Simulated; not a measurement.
Zr3SnO8 on the sites of monoclinic HfO2 (relaxed group P1), relaxed with r2SCAN. It is triclinic, P1 (No. 1); a = 5.121 Å, b = 5.163 Å, c = 5.425 Å, α = 96.9°, β = 90.3°, γ = 91.9° in the conventional setting, 11.86 Å³ an atom. Zr has 7 O at 2.03–2.46 Å; Zr has 7 O at 2.03–2.31 Å; Zr has 7 O at 2.05–2.35 Å; Sn has 6 O at 2.02–2.20 Å; O has 3 Zr at 2.13–2.35 Å and 1 Sn at 2.20 Å; O has 3 Zr at 2.06–2.19 Å; O has 1 Sn at 2.08 Å and 3 Zr at 2.14–2.46 Å; O has 1 Sn at 2.05 Å and 3 Zr at 2.19–2.44 Å (further sites aren't listed).

```cif
data_structure
_symmetry_space_group_name_H-M 'P1'
_symmetry_Int_Tables_number 1
_cell_length_a 5.1208
_cell_length_b 5.1634
_cell_length_c 5.4245
_cell_angle_alpha 96.941
_cell_angle_beta 90.315
_cell_angle_gamma 91.885
_cell_volume 142.30
loop_
_atom_site_label
_atom_site_type_symbol
_atom_site_symmetry_multiplicity
_atom_site_Wyckoff_symbol
_atom_site_fract_x
_atom_site_fract_y
_atom_site_fract_z
_atom_site_occupancy
Zr1 Zr 1 a 0.53702 0.26500 0.71486 1
Zr2 Zr 1 a 0.03552 0.72111 0.78162 1
Zr3 Zr 1 a 0.47127 0.72686 0.28873 1
Sn1 Sn 1 a 0.98360 0.25237 0.18906 1
O1 O 1 a 0.26256 0.45383 0.96460 1
O2 O 1 a 0.71218 0.57775 0.57169 1
O3 O 1 a 0.76323 0.53905 0.05814 1
O4 O 1 a 0.21533 0.45328 0.46150 1
O5 O 1 a 0.70115 0.07491 0.37289 1
O6 O 1 a 0.21088 0.93894 0.11515 1
O7 O 1 a 0.29793 0.94270 0.61371 1
O8 O 1 a 0.80934 0.05419 0.86805 1
```

The questions ask for values computed with a plane-wave code on this geometry. Values at 0 K without nuclear motion; no magnetic order is allowed, and the phase may be a hypothetical one.

Question: What gap does r2SCAN give, and where are the band edges?

Answer: r2SCAN gives an indirect gap of 4.06 eV, from k = (0.271, 0, 0.052) to Z; the least direct gap is 4.07 eV at Z. Least and direct gap differ so little that the kind isn't settled.

Question: How does the gap change from r2SCAN to PBE+SOC (6×6×6)?

Answer: The PBE+SOC gap is indirect, 3.50 eV (k = (0.271, 0, 0.052) to Z), below the direct gap of 3.52 eV at Z. The gap differs by -0.56 eV from r2SCAN's.

Question: Estimate the gap with HSE06 on 4×4×4.

Answer: The HSE06 gap is indirect, 5.12 eV (k = (0.271, 0, 0.052) to Z), below the direct gap of 5.14 eV at Z. Least and direct gap differ so little that the kind isn't settled. The gap differs by +1.06 eV from r2SCAN's.

Question: How does the gap change from r2SCAN to PBE0 (4×4×4)?

Answer: The PBE0 gap is indirect, 5.88 eV (k = (0.271, 0, 0.052) to Z), below the direct gap of 5.90 eV at Z. The gap differs by +1.82 eV from r2SCAN's.

Question: How strongly does the crystal screen a field with clamped ions (r2SCAN)?

Answer: ε∞: a tensor with principal values 4.46, 4.76, 4.88. Born charges, averaged over directions: Zr +5.26 to +5.29, Sn +4.44, O -2.72 to -2.38 e. The program notes that the ground state's band table doesn't vouch for all the bands that the response reads.

Question: What do these levels agree on?

Answer: Direct and least gap lie within 0.04 eV at some levels, so the kind of gap isn't settled.

Only the levels marked +SOC include spin-orbit coupling.

Where an edge lies off the special points, it is a point of the mesh or the k point where a search put PBE's edge or least direct gap, reused for the other functionals, whose own edges may lie a little apart.

Coordinates of k points refer to the reciprocal vectors of the primitive cell of the runs.

The meshes of the hybrids are coarse, so their gaps aren't converged to the digits shown.

PBE's own run along the path (3.51 eV) came before the search for the edges and missed one, so it isn't listed.

Time and hardware: 8 timed runs behind this (inputs of 12 atoms) needed 8.4 s to 2.6 min of wall time each (median 54 s), on one NVIDIA H100 GPU, with 2 threads of AMD EPYC 7R13 (Zen 3). Among them: PBE band structure, 8.4 s; r2SCAN single point, 14 s; r2SCAN relaxation, 37 s; PBE0 single point, 1.7 min; HSE06 single point, 1.7 min; PBE relaxation, 2.6 min. This isn't a like-for-like benchmark. The hosts were shared with other jobs. The program was a development build.
